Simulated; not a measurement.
Input

```yaml
crystal:
  lattice:
    - [0.0, 3.5764619796, 3.5764619796]
    - [3.5764619796, 0.0, 3.5764619796]
    - [3.5764619796, 3.5764619796, 0.0]
  atoms:
    - { symbol: Rb, position: [0.0, 0.0, 0.0] }
hamiltonian:
  xc: pbe
  pseudopotentials:
    kind: paw
    paw:
      Rb: "pseudopotentials/Rb.paw"
basis:
  ecutwfc: 420
  fft_grid_basis: typed
kpoints:
  mp_grid: { grid: [13, 13, 13], shift: [0, 0, 0] }
magnetization:
  spin_polarized: false
scf:
  occupations: { method: fermi_dirac, width: 0.1 }
```

Terminal output

```
Engine: dft, x86_64-unknown-linux-gnu
Pseudopotentials: kind: paw
Pseudopotential: Rb, paw, valence charge 9, recommended cutoff 420 eV (normal) 
Functional definition: PBE
  parameter kappa = 0.804
  parameter beta = 0.06672455060314922
  exchange = pbe_x(kappa = kappa, mu = beta*pi^2/3)
  correlation = pbe_c(beta = beta)
Crystal: 1 atoms, lattice volume = 91.494 Å³
Basis set: ecut = 420 eV, 1807 PW (Γ)
Bands: 9, of which v1, the nominal top of the filled ones, is band 5 counted from 1 (4 counted from 0)
Symmetry: 48 space group operations
Space group: Fm-3m (ITA 225), of the structure as read, at distance tolerance 4.5e-5 Å
k-points: 84 of 2197
Non-local potential: Rb, projectors of the file, l = 0: 3, l = 1: 2, l = 2: 2
PAW form: soft (Blöchl's): semilocal exchange-correlation on the pseudo side does not see the compensation charge
PAW one-centre angular grid: Rb, 110 points (default); XC on 64 Gauss nodes
Initial density: superposition of atomic densities (neutral atoms: chi_scale 0, normalization atom), corrected by the library's trained network
Initial wavefunctions: pseudopotential atomic-orbital guess
Functional: x = pbe(κ = 0.804, μ = 0.2195149727645171), c = pbe(β = 0.06672455060314922)
SCF iter   1: F=—  HF=-3267.364304 eV  |F-HF|=—  |Δ(HF+E_count)|=         —  Δρ=1.72e-4  dr2=3.12e-5  ethr=1.77e-3  ⟨swp⟩=7.5  Hψ=6415  notcnv=0
SCF iter   2: F=—  HF=-3267.364962 eV  |F-HF|=—  |Δ(HF+E_count)|=   6.58e-4  Δρ=1.41e-4  dr2=3.52e-5  ethr=3.46e-7  ⟨swp⟩=3.2  Hψ=2168  notcnv=0
SCF iter   3: F=—  HF=-3267.364969 eV  |F-HF|=—  |Δ(HF+E_count)|=   7.76e-6  Δρ=8.31e-5  dr2=1.64e-5  ethr=3.46e-7  ⟨swp⟩=1.6  Hψ=807  notcnv=0
SCF iter   4: F=—  HF=-3267.364975 eV  |F-HF|=—  |Δ(HF+E_count)|=   5.90e-6  Δρ=3.62e-5  dr2=2.91e-6  ethr=1.83e-7  ⟨swp⟩=1.7  Hψ=811  notcnv=0
SCF iter   5: F=—  HF=-3267.364976 eV  |F-HF|=—  |Δ(HF+E_count)|=   5.70e-7  Δρ=2.47e-5  dr2=8.29e-7  ethr=3.23e-8  ⟨swp⟩=1.1  Hψ=763  notcnv=0
SCF iter   6: F=-3267.364976 eV  HF=-3267.364976 eV  |F-HF|=4.34e-9  |Δ(HF+E_count)|=   1.91e-7  Δρ=8.45e-6  dr2=8.83e-8  ethr=1.11e-9  ⟨swp⟩=1.2  Hψ=1896  notcnv=0
SCF 1 converged in 6 iterations: F = -3267.364976 eV  dr2 = 8.83e-8
SCF converged after 6 iterations
Free energy (F): -3267.364976 eV
Harris-Foulkes:  -3267.364976 eV  (|F-HF|=4.34e-9)
Internal energy: -3267.334459 eV  (E = F + TS)
E sigma→0 (E₀):  -3267.349718 eV
Entropy (-TS):   -0.030517 eV (-30.517 meV/atom)
Fermi energy:    1.919253 eV
--- Per-component energies (eV) ---
  E_band       = -119.115908
  E_kinetic    = 190.750145
  E_local      = -709.857360  (includes V_loc(G=0)·N_el)
  E_nonlocal   = 173.577796
  E_hartree    = 199.267738
  E_xc         = -129.245102
  E_vxc        = -135.144703  (∫ρ·V_xc dr)
  E_paw        = -2618.018902  (= ΣΔE_a)
  E_vpaw       = -36.972455  (= ΣTr[D̂ρ^β])
  E_aug_tail   = -0.000001  (compensation charges beyond the density's cutoff)
  E_ewald      = -373.808773
  E_smearing   = -0.030517  (= −TS)
  E_closure    = 0.000000  (closes the sum)
  Σ components = -3267.364976   (vs F -3267.364976, Δ=0.00e0)
```

Launched by

```sh
dft run input.yaml --threads 1 --pin off --max-ram 3584MiB --backend cpu --events-out ev --progress --plain --runs-dir out
```

On 1 thread of Intel(R) Xeon(R) Platinum 8259CL CPU @ 2.50GHz (Skylake/Cascade Lake) (shared host) this took about 4.5 s of wall time and 4.1 s of CPU time.
